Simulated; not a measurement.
Level of theory: DFT PBE, scalar-relativistic, plane waves, PAW. Cutoff 420 eV, Γ-centred meshes of about 0.25 Å⁻¹ or finer for metals and 0.3 Å⁻¹ for insulators (2π included), Gaussian smearing. No spin polarisation.

Structures of Hf3H, relaxed with PBE:

A. Space group P-3m1 (No. 164), trigonal, a = 3.212 Å, c = 15.701 Å. Hf on its first site has 4 H at 2.07–2.09 Å, 9 Hf at 3.15–3.21 Å and 3 Hf at 3.53 Å; Hf on its second site is surrounded by 12 Hf at 3.13–3.21 Å; around Hf on its third site lie 12 Hf at 3.14–3.21 Å and 1 H at 3.46 Å; H is surrounded by 4 Hf at 2.07–2.09 Å, 3 H at 2.20 Å, 6 H at 3.21 Å and 1 Hf at 3.46 Å.

B. Space group P-3m1 (No. 164), trigonal, a = 3.215 Å, c = 15.811 Å. Hf on its first site has 1 H at 2.03 Å, 9 Hf at 3.10–3.21 Å and 3 Hf at 3.41 Å; around Hf on its second site lie 3 H at 2.03 Å, 9 Hf at 3.14–3.21 Å and 3 Hf at 3.41 Å; Hf on its third site has 12 Hf at 3.14–3.21 Å and 1 H at 3.36 Å; H is surrounded by 4 Hf at 2.03 Å, 6 H at 3.21 Å and 1 Hf at 3.36 Å.

With PBE the energies per atom relative to A are: B +35 meV.

**Question.** What do the differences become with r2SCAN (500 eV) at these PBE geometries?

**Answer.** The order stays A < B.

```json
{"cell": "A", "group": "P-3m1", "coarse PBE screen (meV/atom, to 10)": "0", "PBE, fine mesh (meV/atom)": "0", "r2SCAN at the PBE cell (meV/atom)": "0", "r2SCAN pressure (GPa)": "-1.1", "gap PBE (eV)": "0.00", "gap r2SCAN (eV)": "0.00"}
{"cell": "B", "group": "P-3m1", "coarse PBE screen (meV/atom, to 10)": "20", "PBE, fine mesh (meV/atom)": "35", "r2SCAN at the PBE cell (meV/atom)": "40", "r2SCAN pressure (GPa)": "-1.1", "gap PBE (eV)": "0.00", "gap r2SCAN (eV)": "0.00"}
```

Energies count from A, gaps are read on the mesh, and pressure is positive in compression.

These runs have no spin–orbit coupling, which can matter for Hf. With hydrogen, zero-point motion can shift such differences by 10 meV/atom or more. With atoms moved at random, A came back. B had no clear such test and can be a saddle point.

Wall time of the runs, where recorded: r2SCAN single point (2 runs, 8 atoms), 50 to 52 s each on one thread; PBE cell relaxation (2 runs, 8 atoms), 3.2 to 3.5 min each on one thread; PBE phonon run, 9.4 min on 3 threads. They ran on Intel Xeon at 2.7 GHz. Launch command of the longest: `dft run input.yaml --threads 3 --pin off --max-ram 7680MiB --backend cpu --events-out ev --progress --plain --runs-dir out`. Each time covers all that its run computed. The hosts were shared with other jobs. The program was a development build.
